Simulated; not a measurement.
input.yaml

```yaml
crystal:
  lattice:
    - [14.0, 0.0, 0.0]
    - [0.0, 14.4, 0.0]
    - [0.0, 0.0, 14.8]
  atoms:
    - { symbol: Zr, position: [0.5, 0.5, 0.5], spin: 4.0 }
  symmetry: { detect: false, time_reversal: true }
hamiltonian:
  xc: pbe
  pseudopotentials:
    kind: paw
    paw:
      Zr: "pseudopotentials/Zr.paw"
basis:
  ecutwfc: 420
  fft_grid_basis: typed
kpoints:
  mp_grid: { grid: [1, 1, 1], shift: [0, 0, 0] }
magnetization:
  spin_polarized: true
scf:
  occupations: { method: fermi_dirac, width: 0.01 }
output:
  write_density: true
  write_potential: true
  elf: true
  volumetric_format: npy
```

Terminal output

```
Warning: where an SCF of this run starts from atoms to list the orders of its open shells, Zr (site 0, from 0) starts with 2.00 μB on its 4d shell, in the place of the 4.00 μB that the deck gives it: its open shells can hold no more by Hund's first rule. To start from spheres of the given moment, type scf.initial_density.shell_occupations: []
Engine: dft, aarch64-unknown-linux-gnu
Pseudopotentials: kind: paw
Pseudopotential: Zr, paw, valence charge 12, recommended cutoff 420 eV (normal) 
Functional definition: PBE
  parameter kappa = 0.804
  parameter beta = 0.06672455060314922
  exchange = pbe_x(kappa = kappa, mu = beta*pi^2/3)
  correlation = pbe_c(beta = beta)
Crystal: 1 atoms, lattice volume = 2983.680 Å³
Basis set: ecut = 420 eV, 58327 PW (Γ)
Bands: 12, of which v1, the nominal top of the filled ones, is band 6 counted from 1 (5 counted from 0)
Symmetry: 1 space group operations
k-points: 1
Non-local potential: Zr, projectors of the file, l = 0: 3, l = 1: 2, l = 2: 2, l = 3: 2
PAW form: soft (Blöchl's): semilocal exchange-correlation on the pseudo side does not see the compensation charge
PAW one-centre angular grid: Zr, 590 points (default); XC on 64 Gauss nodes
Initial density: superposition of atomic densities (neutral atoms: chi_scale 0, normalization atom)
Starting moments: Σ|m| = 4 μB on 1 of 1 site
Initial wavefunctions: pseudopotential atomic-orbital guess
Functional: x = pbe(κ = 0.804, μ = 0.2195149727645171), c = pbe(β = 0.06672455060314922)
iter 1 solved again at ethr=9.32e-5 eV; its pass at ethr=3.10e-3 eV (dr2=1.12e-2 eV) is discarded
SCF iter   1: F=—  HF=-4177.145287 eV  |F-HF|=—  |Δ(HF+E_count)|=         —  Δρ=4.59e-4 (↑4.59e-4 ↓2.33e-4)  dr2=1.06e-2  dr2_m=2.64e-3  M=2.110 μB ∫|m|=2.113 μB  β_m=0.30  ethr=9.32e-5  ⟨swp⟩=2.5  Hψ=197  notcnv=0
Mixer restart at iter 1: flushing history
spin=Collinear: Resta preconditioning applied to the charge; magnetization (m = ρ↑ − ρ↓) channel mixes plain (no charge-response kernel on spin).
SCF iter   2: F=—  HF=-4177.148804 eV  |F-HF|=—  |Δ(HF+E_count)|=   3.52e-3  Δρ=3.10e-4 (↑3.10e-4 ↓1.62e-4)  dr2=3.23e-3  dr2_m=1.32e-3  M=2.115 μB ∫|m|=2.118 μB  β_m=0.50  ethr=8.82e-5  ⟨swp⟩=2.5  Hψ=40  notcnv=0
SCF iter   3: F=—  HF=-4177.261247 eV  |F-HF|=—  |Δ(HF+E_count)|=         —  Δρ=5.23e-3 (↑5.23e-3 ↓2.84e-5)  dr2=2.88e-1  dr2_m=1.87e-1  M=2.081 μB ∫|m|=2.094 μB  β_m=0.50  ethr=2.69e-5  ⟨swp⟩=3.0  Hψ=46  notcnv=0
Mixer restart at iter 3: flushing history
SCF iter   4: F=—  HF=-4177.441558 eV  |F-HF|=—  |Δ(HF+E_count)|=   1.80e-1  Δρ=2.88e-3 (↑2.88e-3 ↓1.41e-4)  dr2=8.57e-2  dr2_m=6.05e-2  M=2.002 μB ∫|m|=2.025 μB  β_m=0.75  ethr=2.69e-5  ⟨swp⟩=3.0  Hψ=63  notcnv=0
...
SCF iter   8: F=-4177.608928 eV  HF=-4177.608928 eV  |F-HF|=2.01e-8  |Δ(HF+E_count)|=  2.82e-11  Δρ=5.70e-7 (↑5.70e-7 ↓2.21e-7)  dr2=2.61e-8  dr2_m=2.00e-9  M=2.000 μB ∫|m|=2.632 μB  ethr=2.17e-10  ⟨swp⟩=2.0  Hψ=81  notcnv=0
SCF 3 converged in 8 iterations: F = -4177.608928 eV  dr2 = 2.61e-8
at 8 of the mixer's solves, all of them in the SCFs whose states led to this one, it left a direction of its history that read negative out of its fit and stepped the other way along it
WARN: The output density's exchange-correlation potential varies sharply where the density is thin. Do not read a vacuum level from v_tot or v_xc, or from such a field of the output density. On a cell that repeats whose density bears no net charge and no dipole along the vacuum's axis use v_es (v_loc + v_h of the components); under efield.dipole_correction with no amplitude use v_es + v_field, which holds any external_charges[].barrier, or the levels of the report's work_function block, which leave it out; under a non-zero efield.amplitude the vacuum is tilted and has no level; on a cell that repeats and bears such a dipole with no correction it is tilted too, and efield.dipole_correction with no amplitude gives each side of its ramp a level where efield: is served; in a cell that repeats whose density bears a net charge (total_charge, or a fill off its count) it is curved and has none; of a slab under crystal.periodic whose density bears no net charge use v_es, which has a level on each side, short of where the two are joined; of another it falls or rises all the way out and has none; of a slab beside external_charges read slab_vacuum_level instead, which it has where they leave it neutral. The grid or the basis barely resolves most such structure, and the values can differ between equally converged runs; as a rule a tighter scf.convergence.dr2_threshold does not remove it. Where the density itself ripples (under the LDA too) a higher basis.ecutwfc lessens it. The files hold the spikes' plane waves up to the density's cutoff. Files: v_tot_of_output_density and the like, and their columns of v_z.tsv (output.write_potential); v_xc_of_output_density and the like, and their columns of v_comp_z.tsv (output.write_potential_components). Measured: with its Gaussian average of σ = 0.25 Å subtracted twice, the exchange-correlation potential is over 0.1 eV at 6299 of the grid points where the equally averaged density (valence and model cores) is under 1e-3 e/Å³, and 3.72 eV at the most among them, at an averaged density of 9.9e-5 e/Å³. The input density's (outcome.potential() and, of a run that writes arrays, v_tot and v_xc) is over 0.1 eV, so measured, at 6282 points of its own thin density, 3.72 eV at the most. See output.write_potential in the manual, Limitations
SCF converged after 6 iterations
Stability not told: the lowest value that the SCF's own minimisation read on its close, 7.3e-2 (residual 1.5e-3), is positive but too near zero to vouch for directions that it does not look along: no lower mode is shown, and none is ruled out
Magnetization: 4.0000 μB (8.0000 up, 4.0000 down)
Absolute magnetization: 4.0031 μB (∫|ρ↑−ρ↓|, with the PAW one-centre terms)
Spin contamination: 0.0011 ħ² per cell (⟨S²⟩ above its minimum at these occupations)
Per-site moments (μB) at R_I (Å): [(3.9995175278298545, 5.775)]
Free energy (F): -4177.639016 eV
Harris-Foulkes:  -4177.639016 eV  (|F-HF|=5.87e-9)
Internal energy: -4177.639016 eV  (E = F + TS)
E sigma→0 (E₀):  -4177.639016 eV
Fermi energy:    -2.517175 eV
--- Per-component energies (eV) ---
  E_band       = -294.836899
  E_kinetic    = 332.571298
  E_local      = -2111.428290  (includes V_loc(G=0)·N_el)
  E_nonlocal   = 85.821942
  E_hartree    = 833.211781
  E_xc         = -157.758506
  E_vxc        = -185.636816  (∫ρ·V_xc dr)
  E_paw        = -2955.884594  (= ΣΔE_a)
  E_vpaw       = -82.592626  (= ΣTr[D̂ρ^β])
  E_aug_tail   = 0.000027  (compensation charges beyond the density's cutoff)
  E_ewald      = -204.172675
  E_smearing   = -0.000000  (= −TS)
  E_closure    = -0.000000  (closes the sum)
  Σ components = -4177.639016   (vs F -4177.639016, Δ=0.00e0)
--- Band table (eV) ---
  k-point 0 ↑: bands = ["-52.3230", "-30.5227", "-30.5226", "-30.5226", "-4.0531", "-2.8687", "-2.8687", "-2.8686", "-2.1698", "-2.1697", "-1.2142", "-1.2126"]
  k-point 0 ↓: bands = ["-51.1006", "-29.0623", "-29.0621", "-29.0620", "-1.7924", "-0.8120", "-0.8120", "-0.3657", "-0.3653", "-0.3642", "0.2338", "0.6489"]
```

Command:

```sh
dft run input.yaml --threads 4 --pin off --max-ram 8192MiB --backend cpu --events-out ev --progress --plain --runs-dir out
```

On 4 threads of Arm Neoverse V2 (shared host) this took about 91 s of wall time and 340 s of CPU time, with 1.6 GiB at the peak.
